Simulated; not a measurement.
Method: DFT PBE, scalar-relativistic, plane waves, PAW. Several structures of Te₄W were relaxed, and the powder pattern of one of them was computed from 10° to 70° in 2θ (λ = 1.5406 Å; lines under 1 % are left out).

Cu Kα1 powder pattern (kinematic, no thermal factors).
| 2θ (°) | relative intensity |
| --- | --- |
| 12.88 | 100 |
| 12.97 | 2 |
| 13.59 | 85 |
| 18.39 | 3 |
| 19.14 | 2 |
| 24.18 | 2 |
| 26.12 | 27 |
| 29.48 | 2 |
| 29.62 | 3 |
| 29.87 | 2 |
| 29.88 | 2 |
| 30.33 | 2 |
| 30.34 | 10 |
| 30.73 | 8 |
| 30.75 | 10 |
| 30.83 | 1 |
| 31.07 | 10 |
| 31.21 | 27 |
| 32.04 | 33 |
| 32.81 | 14 |
| 33.18 | 11 |
| 33.34 | 30 |
| 33.48 | 17 |
| 34.03 | 15 |
| 34.11 | 29 |
| 34.32 | 10 |
| 34.52 | 23 |
| 36.91 | 15 |
| 37.27 | 5 |
| 37.60 | 11 |
| 38.08 | 12 |
| 38.30 | 14 |
| 38.46 | 3 |
| 38.83 | 6 |
| 39.00 | 8 |
| 39.33 | 3 |
| 39.55 | 10 |
| 39.60 | 13 |
| 39.62 | 2 |
| 40.08 | 2 |
| 41.17 | 5 |
| 41.26 | 19 |
| 41.57 | 4 |
| 41.64 | 4 |
| 41.76 | 2 |
| 42.09 | 4 |
| 42.15 | 3 |
| 42.34 | 9 |
| 42.46 | 3 |
| 42.62 | 3 |
| 42.78 | 9 |
| 43.17 | 8 |
| 43.52 | 2 |
| 44.01 | 2 |
| 44.22 | 16 |
| 44.65 | 4 |
| 44.80 | 1 |
| 44.80 | 5 |
| 45.19 | 1 |
| 45.57 | 4 |
| 45.68 | 1 |
| 45.74 | 5 |
| 46.10 | 2 |
| 46.77 | 6 |
| 47.61 | 7 |
| 48.70 | 4 |
| 48.96 | 6 |
| 49.03 | 2 |
| 49.41 | 10 |
| 49.54 | 4 |
| 50.59 | 5 |
| 50.85 | 1 |
| 51.75 | 2 |
| 52.40 | 1 |
| 52.61 | 5 |
| 52.65 | 8 |
| 53.38 | 4 |
| 53.62 | 9 |
| 53.73 | 9 |
| 53.77 | 2 |
| 54.46 | 6 |
| 54.65 | 2 |
| 54.71 | 6 |
| 55.22 | 2 |
| 55.78 | 2 |
| 55.88 | 2 |
| 56.73 | 2 |
| 57.79 | 1 |
| 58.15 | 1 |
| 58.28 | 2 |
| 58.75 | 4 |
| 58.95 | 2 |
| 59.37 | 3 |
| 59.44 | 2 |
| 59.71 | 1 |
| 59.82 | 1 |
| 59.82 | 2 |
| 59.86 | 3 |
| 59.93 | 1 |
| 60.96 | 2 |
| 61.53 | 5 |
| 62.06 | 4 |
| 62.07 | 5 |
| 62.33 | 2 |
| 63.10 | 5 |
| 63.39 | 3 |
| 63.61 | 2 |
| 63.74 | 5 |
| 63.78 | 4 |
| 64.23 | 2 |
| 64.93 | 1 |
| 65.66 | 2 |
| 66.42 | 6 |
| 66.87 | 1 |
| 68.39 | 2 |
| 68.85 | 1 |
| 68.97 | 7 |
| 69.06 | 1 |

Question: Which structure gives it?
A.

```
Te W
1.0
     3.18974   -7.86058    0.00000
     3.18974    7.86058    0.00000
     0.00000    0.00000    6.37933
Te W
8 2
Direct
  0.23331 0.43481 0.83401
  0.76669 0.56519 0.83401
  0.43481 0.23331 0.16599
  0.56519 0.76669 0.16599
  0.73331 0.93481 0.66599
  0.93481 0.73331 0.33401
  0.26669 0.06519 0.66599
  0.06519 0.26669 0.33401
  0.50000 0.50000 0.50000
  0.00000 0.00000 0.00000
```

B.

```
Te W
1.0
     6.51733    0.00000    0.00000
    -0.00098    6.87832    0.00000
    -0.27130   -0.91164    6.86642
Te W
8 2
Cartesian
  4.2941 2.5404 5.9534
  4.3635 -0.0078 1.0154
  0.8572 -0.0188 2.1822
  1.9509 3.4262 0.9130
  5.6768 3.4073 1.9857
  0.5683 2.5594 4.8807
  5.3879 5.9855 4.6842
  1.8816 5.9745 5.8510
  6.5161 1.4633 0.0034
  -0.2710 4.5034 6.8630
```

C.

```
Te W
1.0
    -1.64783    4.07568    5.57889
     1.64783   -4.07568    5.57889
     1.64783    4.07568   -5.57889
Te W
4 1
Direct
  0.76126 0.50000 0.26126
  0.23875 0.50000 0.73874
  0.25174 0.75174 0.50000
  0.74826 0.24826 0.50000
  0.50000 0.00000 0.50000
```

Answer: B. Its strongest line, at 2θ = 12.88°, has d = λ/(2 sin θ) = 6.867 Å and is the (0 0 1) reflection of the conventional P-1 cell with a = 6.517 Å, b = 6.878 Å, c = 6.932 Å, α = 97.6°, β = 92.2°, γ = 90.0°. The others have their strongest lines at 11.2° (A); 35.9° (C).

The cells needn't be stable.
